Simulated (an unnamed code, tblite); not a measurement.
# TlI with GFN1-xTB from a Python script

These are simulated results from tblite 0.8.0, not measurements. The cell was built from a prototype and was relaxed with r2SCAN in plane waves (unnamed code). Not every such cell is a known phase. All runs are without spin polarisation.

The symmetry is Pm-3m (No. 221, cubic); conventional cell a = 4.244 Å, 38.22 Å³ an atom. Around Tl lie 8 I at 3.68 Å; around I lie 8 Tl at 3.68 Å.

tblite solves periodic systems at the zone centre alone, so the script builds a cluster of 2×2×2 conventional cells (16 atoms), which folds in a coarse mesh of k points.

run.py reads:

```python
import json
from ase import Atoms
from ase.build import make_supercell
from ase.units import Bohr, GPa, Hartree
from tblite.interface import Calculator

atoms = Atoms(['Tl', 'I'],
              cell=[[4.244141, -0.0, -0.0], [-0.0, 4.244141, 0.0], [0.0, 0.0, 4.244141]],
              scaled_positions=[[0.0, -0.0, -0.0], [0.5, 0.5, 0.5]],
              pbc=True)
cluster = make_supercell(atoms, [[2, 0, 0], [0, 2, 0], [0, 0, 2]])
calc = Calculator('GFN1-xTB', cluster.numbers, cluster.positions / Bohr, lattice=cluster.cell[:] / Bohr, periodic=cluster.pbc)
calc.set('temperature', 0.02 / Hartree)
calc.set('max-iter', 150)
res = calc.singlepoint()
levels = res.get('orbital-energies') * Hartree
nv = round(res.get('orbital-occupations').sum() / 2)
cells = len(cluster) // len(atoms)
out = {'energy_per_cell': res.get('energy') * Hartree / cells, 'homo': levels[nv - 1], 'lumo': levels[nv],
       'stress': (-res.get('virial') * Hartree / cluster.get_volume() / GPa).tolist(), 'charges': res.get('charges')[:len(atoms)].tolist(), 'electrons': 2 * nv / cells}
json.dump(out, open('results.json', 'w'))
for key, value in out.items():
    print(key, value)
```

Command: `python run.py`.

Output:

```
------------------------------------------------------------
  cycle        total energy    energy error   density error
------------------------------------------------------------
      1     -40.98886295857  -4.0879202E+01   3.6597635E-01
      2     -33.15085347734   7.8380095E+00   1.0896095E+00
      3     -41.49718316335  -8.3463297E+00   2.4328389E-01
      4     -41.78271191377  -2.8552875E-01   1.3383267E-01
      5     -41.83726847827  -5.4556565E-02   9.9613309E-02
      6     -41.85756703351  -2.0298555E-02   8.3232471E-02
      7     -41.89486015841  -3.7293125E-02   3.8254688E-02
      8     -40.67562795180   1.2192322E+00   3.6883987E-01
      9     -40.03827537433   6.3735258E-01   4.6458660E-01
     10     -40.18225125560  -1.4397588E-01   4.4164959E-01
     11     -40.57429011777  -3.9203886E-01   3.8586725E-01
     12     -41.85150339108  -1.2772133E+00   8.8502544E-02
     13     -41.86582827582  -1.4324885E-02   7.5429879E-02
     14     -41.88040415029  -1.4575874E-02   5.9644415E-02
     15     -41.88998489097  -9.5807407E-03   4.6455379E-02
     16     -41.89647599689  -6.4911059E-03   3.4929286E-02
     17     -41.90475188641  -8.2758895E-03   1.2551382E-02
     18     -41.90510317503  -3.5128862E-04   1.0746974E-02
     19     -41.90388971167   1.2134634E-03   1.6076728E-02
     20     -41.90121895760   2.6707541E-03   2.3215122E-02
     21     -41.90204230420  -8.2334660E-04   2.1914055E-02
     22     -41.90401239869  -1.9700945E-03   1.5319354E-02
     23     -41.90405443124  -4.2032558E-05   1.5466838E-02
     24     -41.90474043690  -6.8600566E-04   1.2451081E-02
     25     -41.90493833793  -1.9790103E-04   1.1708593E-02
     26     -41.90544020846  -5.0187053E-04   8.8515322E-03
     27     -41.90560805122  -1.6784276E-04   7.8084758E-03
     28     -41.90586843981  -2.6038859E-04   5.5935098E-03
     29     -41.90596828477  -9.9844968E-05   4.5263830E-03
     30     -41.90606770109  -9.9416313E-05   3.0531428E-03
     31     -41.90610746157  -3.9760480E-05   2.2253839E-03
     32     -41.90613416173  -2.6700165E-05   1.4056772E-03
     33     -41.90614458701  -1.0425275E-05   9.0738042E-04
     34     -41.90614990558  -5.3185749E-06   4.8226214E-04
     35     -41.90615167493  -1.7693440E-06   1.9097018E-04
     36     -41.90615199912  -3.2419189E-07   2.2570483E-05
     37     -41.90615200371  -4.5898148E-09   5.9432147E-07
------------------------------------------------------------

energy_per_cell -142.54055987108774
homo -10.645540054532933
lumo -10.522244150554373
stress [[1.032787516525993, -2.6153279533539546e-06, -2.6153279629390874e-06], [-2.6153279533706695e-06, 1.0327875165259488, -2.6153279684565266e-06], [-2.6153279629407e-06, -2.615327968457185e-06, 1.0327875165259675]]
charges [0.18796507407539464, -0.18799756152586158]
electrons 10.0
```

The cycle table is in hartree for the whole cluster, and the lines after it are in eV (the energy for one cell). The printed stress is in GPa and positive in compression, and the pressure is its mean diagonal.

GFN1-xTB gives a gap of 0.12 eV. On the same cell, plane-wave PBE (unnamed code, 6×6×6 k points and the special points) gives a gap of 1.73 eV and r2SCAN a gap of 2.07 eV; on shared hosts these took about 2.1 and 5 core-seconds on the 2-atom cell. Spin-orbit coupling, left out in all these runs, can cut or reorder the gap by tenths of an eV, up to about 1 eV with Pb or Bi. xTB was fitted to molecules, so gaps, charges and pressures of solids can be far off, and the gap also depends on the size of the cluster.

The same script was run on cells scaled at fixed shape and fractional coordinates:

```
volume (Å³/atom)  energy (meV/atom)  pressure (GPa, positive in compression)  gap (eV)
           33.64              119.5                                     7.98      0.07
           35.93               35.1                                     4.19      0.11
           38.22                0.0                                     1.03      0.12
           40.52               -6.8                                    -0.73      0.14
           42.81               24.2                                    -3.02      0.16
```

The pressure crosses zero near 39.6 Å³/atom, but the curve is too rough for a fit.

xTB was fitted mostly to molecules, and a small cluster samples few k points, so gaps, pressures and kinks along a curve can be far from a solid's.

Spin-orbit coupling is left out; in compounds of Pb, Bi, Tl or Hg it can lower a gap by up to about 1 eV, split its edges or invert the bands.
